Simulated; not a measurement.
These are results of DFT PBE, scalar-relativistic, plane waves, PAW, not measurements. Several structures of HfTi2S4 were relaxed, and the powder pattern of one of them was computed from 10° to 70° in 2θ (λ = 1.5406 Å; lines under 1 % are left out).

Cu Kα1 powder pattern (kinematic, no thermal factors).
```tsv
2θ (°)	relative intensity
14.65	100
16.24	39
16.25	53
26.48	20
26.49	17
26.98	31
29.22	27
29.54	12
29.83	55
32.83	2
32.84	42
33.38	82
33.39	4
34.29	21
40.08	6
40.10	6
40.18	11
40.19	15
42.02	28
42.04	28
42.48	51
42.49	57
44.97	7
45.12	4
45.12	5
45.65	10
45.66	8
45.88	6
50.15	6
50.17	3
52.19	40
53.33	19
54.51	6
54.52	8
54.52	8
54.90	1
54.91	18
55.24	4
55.26	3
55.31	4
55.34	5
55.62	7
56.13	4
56.13	5
59.28	2
59.31	2
59.93	4
60.51	4
60.51	4
60.59	4
61.10	4
61.13	4
61.32	12
61.97	7
62.15	4
62.70	6
64.06	12
67.52	2
67.53	4
68.03	5
68.06	3
68.76	3
68.77	2
68.82	5
68.85	6
69.33	2
69.36	3
69.66	5
69.68	4
```

Question: Which structure gives it?
A.

```
Hf Ti S
1.0
     3.36586    0.00000    0.00000
    -1.68293    2.91492    0.00000
     0.00000    0.00000   12.90957
Hf Ti S
1 2 4
Cartesian
  0.0000 0.0000 0.0000
  0.0000 0.0000 9.5111
  0.0000 0.0000 3.3984
  1.6829 0.9716 11.1744
  0.0000 1.9433 1.7352
  1.6829 0.9716 4.7948
  0.0000 1.9433 8.1148
```

B.

```
Hf Ti S
1.0
     6.69034   -1.71772    0.00000
     6.69034    1.71772    0.00000
    -2.76002    0.00000    5.54321
Hf Ti S
1 2 4
Direct
  0.00000 0.00000 0.00000
  0.74432 0.74432 0.69814
  0.25568 0.25568 0.30186
  0.88360 0.88360 0.54692
  0.11639 0.11639 0.45309
  0.63908 0.63908 0.97554
  0.36092 0.36092 0.02446
```

C.

```
Hf Ti S
1.0
     6.76891   -1.71650    0.00000
     6.76891    1.71650    0.00000
    -2.75338    0.00000    5.45244
Hf Ti S
1 2 4
Direct
  0.25511 0.25511 0.27092
  0.74556 0.74556 0.72628
  0.00005 0.00005 0.00524
  0.12071 0.12071 0.45352
  0.88247 0.88247 0.56164
  0.37185 0.37185 0.03016
  0.62426 0.62426 0.95224
```

Answer: C. Its strongest line, at 2θ = 14.65°, has d = λ/(2 sin θ) = 6.042 Å and is the (2 0 0) reflection of the conventional Cm cell with a = 13.538 Å, b = 3.433 Å, c = 6.108 Å, β = 116.8°. The others have their strongest lines at 41.7° (A); 16.2° (B).

The cells needn't be stable.
